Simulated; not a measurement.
All numbers below come from DFT PBE, scalar-relativistic, plane waves, PAW. All cells share a 420 eV cutoff and Γ-centred k meshes spaced at most about 0.3 Å⁻¹ (about 0.25 or finer for metals, 2π included). No spin polarisation.

Each guess is relaxed in cell and atoms at zero pressure, on a coarse mesh first where it starts far from rest and then on a converged one. The steps can't lower the symmetry of the start, but it can rise. Energies are static (0 K, no zero-point motion).

Two unrelaxed guesses for Mg4Se:

A.

```
CELL_PARAMETERS angstrom
-2.16932 2.16932 5.25414
2.16932 -2.16932 5.25414
2.16932 2.16932 -5.25414
ATOMIC_POSITIONS crystal
Mg 0.38000 0.38000 0.00000
Mg 0.62000 0.62000 0.00000
Mg 0.75000 0.25000 0.50000
Mg 0.25000 0.75000 0.50000
Se 0.00000 0.00000 0.00000
```

B.

```
CELL_PARAMETERS angstrom
3.13964 0.00000 0.00000
-1.56982 2.71901 0.00000
0.00000 0.00000 10.09546
ATOMIC_POSITIONS crystal
Mg 0.33333 0.66667 0.86586
Mg 0.33333 0.66667 0.37680
Mg 0.66667 0.33333 0.13414
Mg 0.66667 0.33333 0.62320
Se 0.00000 0.00000 0.00000
```

Question: Do they relax into the same structure? If not, which is lower?

Answer: No. B ends lower, by 266 meV/atom. A: I4/mmm at 19.8 Å³/atom → I4/mmm at 24.1 Å³/atom; B: P-3m1 at 17.2 Å³/atom → P-3m1 at 24.3 Å³/atom. Counting Mg atoms around Se (those within 1.25 times the shortest such distance or 1.15 times the sum of covalent radii; the shortest distance is added where it is long for a bond), the end of A has Se 8 from 3.1 Å and the end of B has Se 6. End of A. Conventional cell: a = 3.849 Å, c = 16.278 Å. Mg on a site of symmetry 4mm has 1 Mg at 2.97 Å, 4 Se at 3.10 Å, 4 Mg at 3.22 Å and 4 Mg at 3.85 Å; around Mg on a site of symmetry -4m2 lie 4 Mg at 2.72 Å and 4 Mg at 3.22 Å; Se has 8 Mg at 3.10 Å. End of B. Conventional cell: a = 3.619 Å, c = 10.731 Å. Mg on its first site has 3 Se at 2.67 Å and 3 Mg at 3.24 Å; Mg on its second site is surrounded by 6 Mg at 3.22–3.24 Å and 6 Mg at 3.62 Å; Se has 6 Mg at 2.67 Å.

Ends held by symmetry can be saddle points. Neither end is the lowest form computed: that has space group P-3m1 (No. 164) and lies 33 meV/atom below the better end. Some types were kept out of the candidates beforehand, so the set may lack a known form.
